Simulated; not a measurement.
Computed with an electronic-structure code, DFT PBE, scalar-relativistic, plane waves, PAW. All cells share a 420 eV cutoff and Γ-centred k meshes spaced about 0.3 Å⁻¹ or finer (0.25 for metals, 2π included). No spin polarisation in the final relaxations.

Temperature and zero-point effects are left out. All come from trial cells, and lower structures may exist.

Problem. These unrelaxed guesses for Hg2I are each relaxed within their symmetry. Order them by the energy at which they end, lowest first.
A.

```
Hg I
1.0
     2.46878   -5.48016    0.00000
     2.46878    5.48016    0.00000
     0.00000    0.00000    7.69697
Hg I
4 2
Direct
  0.00000 0.00000 0.00000
  0.00000 0.00000 0.50000
  0.30686 0.69314 0.75000
  0.69314 0.30686 0.25000
  0.62181 0.37819 0.75000
  0.37819 0.62181 0.25000
```

B.

```
Hg I
1.0
     4.42509    0.00000    0.00000
    -2.21254    3.83224    0.00000
     0.00000    0.00000   11.87636
Hg I
4 2
Direct
  0.33333 0.66667 0.37500
  0.66667 0.33333 0.87500
  0.00000 0.00000 0.62500
  0.00000 0.00000 0.12500
  0.33333 0.66667 0.00000
  0.66667 0.33333 0.50000
```

C.

```
Hg I
1.0
     2.58435   -2.70099    0.00000
     2.58435    2.70099    0.00000
     0.00000    0.00000    7.36471
Hg I
2 1
Direct
  0.00000 0.00000 0.68759
  0.00000 0.00000 0.31241
  0.50000 0.50000 0.00000
```

D.

```
Hg I
1.0
     4.12007    0.00000    0.00000
    -2.06003    3.56808    0.00000
     0.00000    0.00000    5.85916
Hg I
2 1
Direct
  0.33333 0.66667 0.22700
  0.66667 0.33333 0.77300
  0.00000 0.00000 0.00000
```

Solution. D (ends in P-3m1, 0 meV/atom), B (ends in P6_3mc, 36 meV/atom), C (ends in Cmmm, 47 meV/atom), A (ends in Cmcm, 78 meV/atom).

For metals, differences of a few meV/atom aren't resolved. No dispersion correction is applied, so the spacing and binding between layers, chains or molecules are poorly described (Cmcm), and this can change margins and order among such cells. These runs have no spin–orbit coupling, which can matter for Hg and I. In P-3m1, Cmmm an odd number of electrons in the primitive cell allows no gap without spin; a larger cell or a magnetic state could open one. With atoms moved at random, P-3m1 came back. Without a clear test, and held by symmetry: P6_3mc, Cmmm and Cmcm. Some types were kept out of the candidates beforehand, so the set may lack a known form.

Timing: 8 of the runs behind this (PBE cell relaxation; inputs of 3 to 6 atoms) needed 27 s to 4.9 min of wall time each (median 87 s), on one thread of Arm Neoverse V2. Launch command: `dft run input.yaml --threads 1 --pin off --max-ram 2560MiB --backend cpu --events-out ev --progress --plain --runs-dir out`. The hosts were shared with other jobs. The program was a development build.
